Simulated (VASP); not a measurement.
# HgSe (P3_121) in VASP: a series of runs, part 2 of 2

VASP 6.6.1.

## 3. Relaxation of cell and atoms, rev-vdW-DF2

This run uses another cell than the first one, of 23.98 Å³/atom, 0.929 times its volume.

Input file INCAR:

```
  AGGAC = 0.0
  ALGO = Normal
  EDIFF = 1E-7
  EDIFFG = -0.005
  ENCUT = 600
  GGA = MK
  IBRION = 2
  ISIF = 3
  ISMEAR = 0
  KPAR = 2
  LASPH = T
  LCHARG = F
  LREAL = F
  LUSE_VDW = T
  LWAVE = F
  NELM = 80
  NSW = 90
  PARAM1 = 0.1234
  PARAM2 = 0.711357
  PREC = Accurate
  SIGMA = 0.03
  ZAB_VDW = -1.8867
```

Input file KPOINTS:

```
k-points
0
Gamma
  9 9 3
```

Input file POSCAR:

```
HgSe                                    
1.0
    4.0754542433      0.0000000000      0.0000000000
   -2.0377271216      3.5294469104     -0.0000000000
    0.0000000000     -0.0000000000     10.0044331534
  Hg              Se            
     3     3
Direct
     0.3470855072457469    1.0000000000000000    0.3333333300000021
     0.0000000000004534    0.3470855072466534    0.6666666699999979
     0.6529144927538000    0.6529144927533465    0.0000000000000000
     0.2933937814868727    0.0000000000000000    0.8333333300000021
     0.0000000000002518    0.2933937814873764    0.1666666699999979
     0.7066062185128753    0.7066062185126237    0.5000000000000000
```

Potentials or basis: VASP PAW PBE potentials, release 64 (Hg, Se).

Launch:

```sh
$ cat potpaw_PBE.64/Hg/POTCAR potpaw_PBE.64/Se/POTCAR > POTCAR
$ mpirun -np 2 vasp_std > vasp.out
```

It took 17 min on 2 MPI ranks of Intel Xeon Platinum 8488C (Sapphire Rapids), shared host; peak memory 0.9 GiB.

It converged, with:

- Free energy: -0.3157 eV
- Relaxed volume: 23.97 Å³/atom
- Relaxed cell: a = 4.077 Å, b = 4.077 Å, c = 9.992 Å, α = 90.00°, β = 90.00°, γ = 120.00°
- Space group after relaxing (to 0.05 Å): P3_121 (No. 152)
- Energy gained by relaxing: 0.0 meV/atom
- Ionic steps: 7
- Pressure after relaxing: 0.0 GPa
- Largest force after relaxing: 0.004 eV/Å
- Band gap on the k mesh: none (metal or under the smearing width)

Forces in eV/Å, atoms in the order of the input:
```
Hg  -0.001  0.000  0.000
Hg   0.001 -0.001  0.000
Hg   0.001  0.001  0.000
Se   0.004  0.000  0.000
Se  -0.002  0.004  0.000
Se  -0.002 -0.004  0.000
```

Final structure:
```
Hg Se
1.0
     4.07701    0.00000    0.00000
    -2.03850    3.53079    0.00000
     0.00000    0.00000    9.99237
Hg Se
3 3
Direct
  0.34730 0.00000 0.33333
  0.00000 0.34730 0.66667
  0.65270 0.65270 0.00000
  0.29377 0.00000 0.83333
  0.00000 0.29377 0.16667
  0.70623 0.70623 0.50000
```

Levels at points of the mesh, in eV from the Fermi level:
| k point | band 23 | band 24 | band 25 | band 26 | band 27 | band 28 | band 29 | band 30 | band 31 | band 32 |
| --- | --- | --- | --- | --- | --- | --- | --- | --- | --- | --- |
| (0.00, 0.00, 0.00) | -1.10 | -1.06 | -0.37 | -0.17 | -0.17 | 0.01 | 2.49 | 2.49 | 4.78 | 4.78 |

Caveat: the PAW data sets were made with another functional, which shifts forces and pressure a little. The run has no spin-orbit coupling, so splittings on Hg are missing.

## 4. Relaxation of cell and atoms, PBE

Input file INCAR:

```
SYSTEM = HgSe
ALGO = Normal
EDIFF = 1E-6
EDIFFG = -0.01
ENCUT = 600
GGA = PE
IBRION = 2
ISIF = 3
ISMEAR = 0
KPAR = 2
LASPH = .TRUE.
LCHARG = .FALSE.
LREAL = .FALSE.
LWAVE = .FALSE.
NELM = 80
NSW = 90
PREC = Accurate
SIGMA = 0.03
```

Input file KPOINTS:

```
k-points
0
G
  9 9 3
  0 0 0
```

Input file POSCAR:

```
HgSe
1.0
    4.2728256000      0.0000000000      0.0000000000
   -2.1364128000      3.7003755200      0.0000000000
    0.0000000000      0.0000000000      9.7987394900
Hg Se
3 3
Direct
    0.3333000000      0.0000000000      0.3333333300
    0.0000000000      0.3333000000      0.6666666700
    0.6667000000      0.6667000000      0.0000000000
    0.2100000000      0.0000000000      0.8333333300
    0.0000000000      0.2100000000      0.1666666700
    0.7900000000      0.7900000000      0.5000000000
```

Launch:

```sh
$ cat potpaw_PBE.64/Hg/POTCAR potpaw_PBE.64/Se/POTCAR > POTCAR
$ mpirun -np 2 vasp_std > vasp.out
```

Run time: 13 min. Hardware: 2 MPI ranks of AMD EPYC 9R14 (Zen 4), shared host; peak memory 0.4 GiB.

Results (log left out):

* Free energy: -11.3533 eV
* Relaxed volume: 24.77 Å³/atom
* Relaxed cell: a = 4.119 Å, b = 4.119 Å, c = 10.114 Å, α = 90.00°, β = 90.00°, γ = 120.00°
* Space group after relaxing (to 0.05 Å): P3_121 (No. 152)
* Energy gained by relaxing: 95.8 meV/atom
* Ionic steps: 22
* Pressure after relaxing: 0.0 GPa
* Largest force after relaxing: 0.009 eV/Å
* Band gap on the k mesh: none (metal or under the smearing width)

Forces on the atoms (eV/Å):
```
Hg   0.005  0.000  0.000
Hg  -0.003  0.005  0.000
Hg  -0.003 -0.005  0.000
Se   0.009  0.000  0.000
Se  -0.005  0.008  0.000
Se  -0.005 -0.008  0.000
```

The path:
| step | energy change (eV) | largest force (eV/Å) | pressure (GPa) | volume (Å³) |
| --- | --- | --- | --- | --- |
| 1 | 0.0000 | 1.2043 | 2.46 | 154.93 |
| 2 | -0.3108 | 0.4207 | -2.14 | 163.94 |
| 3 | -0.3125 | 0.3743 | -2.45 | 164.72 |
| 4 | -0.4719 | 0.2715 | -1.33 | 157.62 |
| 5 | -0.5407 | 0.1926 | 0.50 | 150.06 |
| 6 | -0.5407 | 0.1909 | 0.59 | 149.77 |
| 7 | -0.5525 | 0.0923 | 0.04 | 150.63 |
| 8 | -0.5534 | 0.0583 | -0.17 | 150.96 |
| 9 | -0.5574 | 0.0631 | 0.02 | 150.37 |
| 10 | -0.5596 | 0.0883 | 0.25 | 149.61 |
| 11 | -0.5625 | 0.0847 | -0.17 | 150.54 |
| 12 | -0.5626 | 0.0838 | -0.27 | 150.76 |
| 13 | -0.5651 | 0.0653 | -0.18 | 150.45 |
| 14 | -0.5680 | 0.0405 | -0.03 | 149.80 |
| 15 | -0.5650 | 0.0684 | 0.31 | 148.49 |
| 16 | -0.5684 | 0.0474 | 0.05 | 149.48 |
| 17 | -0.5712 | 0.0397 | -0.01 | 149.44 |
| 18 | -0.5737 | 0.0280 | -0.12 | 149.38 |
| 19 | -0.5740 | 0.0305 | -0.15 | 149.35 |
| 20 | -0.5742 | 0.0277 | 0.26 | 148.09 |
| 21 | -0.5745 | 0.0270 | 0.07 | 148.66 |
| 22 | -0.5749 | 0.0092 | 0.02 | 148.64 |

Final structure:
```yaml
crystal:
  lattice:
    - [4.11949, 0.00000, 0.00000]
    - [-2.05975, 3.56758, 0.00000]
    - [0.00000, 0.00000, 10.11419]
  atoms:
    - { symbol: Hg, position: [0.35561, 0.00000, 0.33333] }
    - { symbol: Hg, position: [0.00000, 0.35561, 0.66667] }
    - { symbol: Hg, position: [0.64439, 0.64439, 0.00000] }
    - { symbol: Se, position: [0.27219, 0.00000, 0.83333] }
    - { symbol: Se, position: [0.00000, 0.27219, 0.16667] }
    - { symbol: Se, position: [0.72781, 0.72781, 0.50000] }
```

Levels at points of the mesh, in eV from the Fermi level:
```
           k point  band 24  band 25  band 26  band 27  band 28  band 29  band 30  band 31
(0.00, 0.00, 0.00)    -1.01    -0.42    -0.13    -0.13     0.10     2.49     2.49     4.76
```

## 5. Relaxation of cell and atoms, PBE

This run uses another cell than the first one, of 24.77 Å³/atom, 0.959 times its volume.

INCAR, as its differences from that of step 4:

```diff
@@ -2,4 +2,4 @@
 ALGO = Normal
-EDIFF = 1E-6
-EDIFFG = -0.01
+EDIFF = 1E-7
+EDIFFG = -0.005
 ENCUT = 600
```

KPOINTS is that of step 4.

Input file POSCAR:

```
HgSe                                    
1.0
    4.1194903224      0.0000000000      0.0000000000
   -2.0597451612      3.5675832738     -0.0000000000
   -0.0000000000     -0.0000000000     10.1141875376
  Hg              Se            
     3     3
Direct
     0.3556148174986060    0.0000000000000000    0.3333333300000021
     0.0000000000005902    0.3556148174997865    0.6666666699999979
     0.6443851825008037    0.6443851825002136    0.0000000000000000
     0.2721891280921907    0.0000000000000000    0.8333333300000021
     0.0000000000003622    0.2721891280929150    0.1666666699999979
     0.7278108719074471    0.7278108719070850    0.5000000000000000
```

Potentials or basis: VASP PAW PBE potentials, release 64 (Hg, Se).

Launch:

```sh
$ cat potpaw_PBE.64/Hg/POTCAR potpaw_PBE.64/Se/POTCAR > POTCAR
$ mpirun -np 2 vasp_std > vasp.out
```

OUTCAR:

```text
SYSTEM = HgSe
   EDIFF = 1E-7
   EDIFFG = -0.005
   ENCUT = 600
   GGA = PE
   IBRION = 2
   ISIF = 3
   ISMEAR = 0
   LASPH = .TRUE.
   LREAL = .FALSE.
   NELM = 80
   NSW = 90
   PREC = Accurate

 ion  position               nearest neighbor table
   1  0.356  0.000  0.333-   5 2.81   6 2.81   5 2.86   6 2.86   5 3.10   6 3.10
   2  0.000  0.356  0.667-   4 2.81   6 2.81   4 2.86   6 2.86   4 3.10   6 3.10
   3  0.644  0.644  0.000-   4 2.81   5 2.81   5 2.86   4 2.86   4 3.10   5 3.10
   4  0.272  0.000  0.833-   2 2.81   3 2.81   2 2.86   3 2.86   2 3.10   3 3.10
   5  0.000  0.272  0.167-   1 2.81   3 2.81   1 2.86   3 2.86   1 3.10   3 3.10
   6  0.728  0.728  0.500-   1 2.81   2 2.81   1 2.86   2 2.86   2 3.10   1 3.10

  LATTYP: Found a hexagonal cell.
 ALAT       =     4.1194903224
 C/A-ratio  =     2.4552036165

  Lattice vectors:

 A1 = (   4.1194903224,   0.0000000000,   0.0000000000)
 A2 = (  -2.0597451612,   3.5675832738,   0.0000000000)
 A3 = (   0.0000000000,   0.0000000000,  10.1141875376)

Analysis of symmetry for initial positions (statically):
=====================================================================
 Subroutine PRICEL returns:
 Original cell was already a primitive cell.

 Routine SETGRP: Setting up the symmetry group for a
[... 188 lines left out ...]
  -------------------------------------------------------------------------------------
  Total        0.0314387      0.0314387     -0.0111038      0.0000000      0.0000000     -0.0000000
  in kB        0.3388647      0.3388647     -0.1196828      0.0000000      0.0000000     -0.0000000
  external PRESSURE =       0.1860155 kB  Pullay stress =       0.0000000 kB
[... 107 lines left out ...]
--------------------------------------- Ionic step        4  -------------------------------------------

 number of electron      54.0000005 magnetization

 Free energy of the ion-electron system (eV)
  ---------------------------------------------------
  ext. energy  EPLUGINS =         0.00000000
  ---------------------------------------------------
  free energy    TOTEN  =       -11.35310794 eV

  energy without entropy =      -11.35193894  energy(sigma->0) =      -11.35252344

 E-fermi :   2.4929     XC(G=0):  -9.9615

 val. band max:        2.4753042117   @ k =   0.3333   0.1111   0.0000
 cond. band min:       2.5184887076   @ k =   0.1111   0.0000   0.3333
 fundamental gap:      0.0431844958
 Fermi energy:         2.4928595538

 k-point     1 :       0.0000    0.0000    0.0000
  band No.  band energies     occupation
      1     -10.7948      2.00000
      2     -10.1368      2.00000
      3     -10.1368      2.00000
      4      -4.3237      2.00000
      5      -4.2594      2.00000
      6      -4.2594      2.00000
[... 829 lines left out ...]
     31       6.9781      0.00000
     32       7.6061      0.00000

 [... further k-points ...]

------------------------ aborting loop because EDIFF is reached ----------------------------------------

  FORCE on cell =-STRESS in cart. coord.  units (eV):
  Direction    XX          YY          ZZ          XY          YZ          ZX
  --------------------------------------------------------------------------------------
  -------------------------------------------------------------------------------------
  Total       -0.0154802     -0.0154802     -0.0251108     -0.0000000      0.0000000     -0.0000000
  in kB       -0.1667607     -0.1667607     -0.2705075     -0.0000000      0.0000000     -0.0000000
  external PRESSURE =      -0.2013430 kB  Pullay stress =       0.0000000 kB
[... 21 lines left out ...]
  FREE ENERGIE OF THE ION-ELECTRON SYSTEM (eV)
  ---------------------------------------------------
  free  energy   TOTEN  =       -11.3531079378 eV

  energy  without entropy=      -11.3519389421  energy(sigma->0) =      -11.35252344

 reached required accuracy - stopping structural energy minimisation
```

Wall time 2.9 min (2 MPI ranks of AMD EPYC 9R14 (Zen 4), shared host); peak memory 0.4 GiB.

What came out:

- Free energy: -11.3531 eV
- Relaxed volume: 24.79 Å³/atom
- Relaxed cell: a = 4.122 Å, b = 4.122 Å, c = 10.109 Å, α = 90.00°, β = 90.00°, γ = 120.00°
- Space group after relaxing (to 0.05 Å): P3_121 (No. 152)
- Energy gained by relaxing: 0.0 meV/atom
- Ionic steps: 4
- Pressure after relaxing: 0.0 GPa
- Largest force after relaxing: 0.004 eV/Å
- Band gap on the k mesh: none (metal or under the smearing width)

Forces on the atoms (eV/Å):
```
Hg   0.000  0.000  0.000
Hg   0.000  0.000  0.000
Hg   0.000  0.000  0.000
Se   0.004  0.000  0.000
Se  -0.002  0.004  0.000
Se  -0.002 -0.004  0.000
```

Final structure:
```xyz
6
Lattice="4.1216 0.0000 0.0000 -2.0608 3.5694 0.0000 0.0000 0.0000 10.1095" Properties=species:S:1:pos:R:3 pbc="T T T"
Hg    1.4664    0.0000    3.3698
Hg   -0.7332    1.2699    6.7397
Hg    1.3276    2.2995   10.1095
Se    1.1231    0.0000    8.4246
Se   -0.5616    0.9727    1.6849
Se    1.4992    2.5967    5.0547
```
